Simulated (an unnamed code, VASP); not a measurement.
SnS: VASP beside the unnamed code

```
Sn S
1.0
     5.31388    0.00000    0.00000
     0.00000    5.31388    0.00000
     0.00000    0.00000   30.00000
Sn S
2 2
Direct
  0.00000 0.00000 0.50000
  0.50000 0.50000 0.50000
  0.00000 0.50000 0.52725
  0.50000 0.00000 0.47275
```

The cell was built by a generator and needn't be a form met in nature.

Alike in both runs: functional PBE; dispersion D3(BJ); k mesh 8 × 8 × 1; occupations gaussian, width 0.1 eV; no spin polarisation.

The unnamed code relaxed the structure, and its values are those at the end. VASP's run is a single point on that final structure, the one shown.

```csv
,VASP,unnamed code
version,VASP 6.6.1,unnamed code
potentials or method,"VASP PAW PBE potentials, release 64 (Sn_d, S)","scalar-relativistic, plane waves, PAW"
plane-wave cutoff (eV),520,420
valence electrons in the cell,40,40
```

```csv
,VASP,unnamed code,unnamed code less VASP
gap on the k mesh at the Fermi level (eV),none,none,-
"work function, face that differs most (eV)",3.85,3.85,0.000
```

A gap of «none» marks a metal or a gap that the smearing closes. With one functional, cell and mesh, what is left measures potentials, basis and numerics.
